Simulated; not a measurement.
Level of theory: DFT PBE, scalar-relativistic, plane waves, PAW, and for the lanthanide a 4f-in-core norm-conserving potential. Settings: cutoff 690 eV, Γ-centred meshes spaced at most about 0.3 Å⁻¹, and about 0.25 Å⁻¹ or finer for metals (2π included), Gaussian smearing. No spin polarisation.

Each guess is relaxed in cell and atoms at zero pressure, on a coarse mesh first where it starts far from rest and then on a converged one. The steps can't lower the symmetry of the start, but it can rise. Energies are static (0 K, no zero-point motion).

This guess for TmIr₂ isn't its lowest structure:

```xyz
3
Lattice="0.0000 3.1207 3.1207 3.1207 0.0000 3.1207 3.1207 3.1207 0.0000" Properties=species:S:1:pos:R:3 pbc="T T T"
Tm    3.1207    3.1207    3.1207
Ir    1.5603    1.5603    1.5603
Ir    4.6810    4.6810    4.6810
```

Task: Where does the relaxation end?

Result: Fm-3m at 20.3 Å³/atom → Fm-3m (fluorite type) at 20.5 Å³/atom. Conventional cell: a = 6.267 Å. Tm has 8 Ir at 2.71 Å; Ir is surrounded by 4 Tm at 2.71 Å and 6 Ir at 3.13 Å.

```cif
data_structure
_symmetry_space_group_name_H-M 'Fm-3m'
_symmetry_Int_Tables_number 225
_cell_length_a 6.2669
_cell_length_b 6.2669
_cell_length_c 6.2669
_cell_angle_alpha 90.000
_cell_angle_beta 90.000
_cell_angle_gamma 90.000
_cell_volume 246.12
loop_
_atom_site_label
_atom_site_type_symbol
_atom_site_symmetry_multiplicity
_atom_site_Wyckoff_symbol
_atom_site_fract_x
_atom_site_fract_y
_atom_site_fract_z
_atom_site_occupancy
Tm1 Tm 4 a 0.00000 0.00000 0.00000 1
Ir1 Ir 8 c 0.25000 0.25000 0.75000 1
```

Task: How far does this end lie above the lowest form of TmIr₂ relaxed in the same way, and what is that form?

Result: It lies 1.18 eV/atom above the lowest of the 3 forms computed, a structure that the Crystallography Open Database (COD) lists, of the cubic Laves (C15) type. Space group Fd-3m (No. 227), cubic, a = 7.525 Å. Tm is surrounded by 12 Ir at 3.12 Å and 4 Tm at 3.26 Å; around Ir lie 6 Ir at 2.66 Å and 6 Tm at 3.12 Å. That form has 17.8 Å³/atom and no gap on its mesh, nor has the guess's end. Counting all near atoms (those within 1.25 times the shortest distance at each site; a plus sign parts nearer from farther groups), the guess's end has Tm 8, Ir 4+6 and the lowest form has Tm 16, Ir 6+6.

Spin–orbit coupling, which can matter for Ir, is left out. Some structure types and database cells were kept out of the candidates from the start, so a known form may be missing.

The lanthanide is trivalent by construction, without f bands, f moments or other valences.
